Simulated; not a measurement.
**HfF₄: a two-dimensional sheet**

The cell was found from a structure generator's guess, not taken from experiment.

Method: DFT PBE, scalar-relativistic, plane waves, PAW. Plane waves to 420 eV, a k mesh through Γ of 6×6×1 on the computed 5-atom cell and Gaussian smearing (0.02 eV); no spin polarisation.

Only a and b repeat, and vacuum parts the sheet from its images along c.

```
Hf F
1.0
     3.57737    0.00000    0.00000
     0.00000    3.57737    0.00000
     0.00000    0.00000   28.50221
Hf F
1 4
Direct
  0.50000 0.50000 0.29822
  0.50000 0.00000 0.33916
  0.00000 0.50000 0.25728
  0.50000 0.00000 0.25728
  0.00000 0.50000 0.33916
```

The zero of energy is the elements' standard structures at the same level (F₂ as a molecule); no fitted shifts are applied.

For HfF₄, the layer group is p4/mmm (No. 61). The in-plane cell is a = 3.577 Å, b = 3.577 Å, γ = 90.0°, the area per atom is 2.56 Å² and the thickness between the outermost nuclei is 2.33 Å. The formation energy is −3.584 eV/atom and the band gap over mesh and path is 5.73 eV. The löwdin character of the top 1 eV of the valence band is F 2p 99 % and the löwdin character of the lowest 1 eV of the conduction band is Hf 5d 84 %, F 2p 12 %. The bader charges (e) is Hf1 2.88, F2 -0.72, F3 -0.72, F4 -0.72, F5 -0.72.

Levels along Γ–X–M–Γ, in eV from a zero inside the gap, sorted by energy at each point. Points in fractions of the primitive reciprocal vectors: Γ (0.000 0.000 0.000), X (0.000 0.500 0.000), M (0.500 0.500 0.000).
| point | k (1/Å, with 2π) | band 24 | band 25 | band 26 | band 27 | band 28 | band 29 | band 30 |
| --- | --- | --- | --- | --- | --- | --- | --- | --- |
| Γ | 0.000 | -3.79 | -3.59 | -3.59 | -3.41 | 2.93 | 3.00 | 4.94 |
| - | 0.439 | -4.12 | -3.84 | -3.74 | -3.57 | 3.09 | 3.25 | 5.88 |
| X | 0.878 | -4.46 | -4.13 | -4.05 | -3.68 | 2.86 | 3.52 | 5.21 |
| - | 1.317 | -4.06 | -3.79 | -3.63 | -3.29 | 3.10 | 3.41 | 4.96 |
| M | 1.756 | -4.04 | -4.01 | -3.14 | -2.86 | 3.05 | 3.31 | 4.71 |
| - | 2.377 | -3.91 | -3.69 | -3.68 | -3.29 | 3.22 | 3.35 | 5.55 |
| Γ | 2.998 | -3.79 | -3.59 | -3.59 | -3.41 | 2.93 | 3.00 | 4.94 |

The last run used a 6×6×1 mesh for its 5-atom cell and Gaussian smearing of 0.02 eV. These runs have no spin–orbit coupling, which can matter for Hf. Kohn–Sham gaps at this level usually fall short of measured ones.

Run time: one of the runs behind this, the PBE single point (5 atoms in its input), needed 73 s (wall time) on one thread of Intel Xeon Platinum 8259CL (Skylake/Cascade Lake), with a peak memory of 0.71 GiB. The command was `dft run input.yaml --threads 1 --pin off --max-ram 2048MiB --backend cpu --events-out ev --progress --plain --runs-dir out`. The host was shared, so the time is rough. The program was a development build.
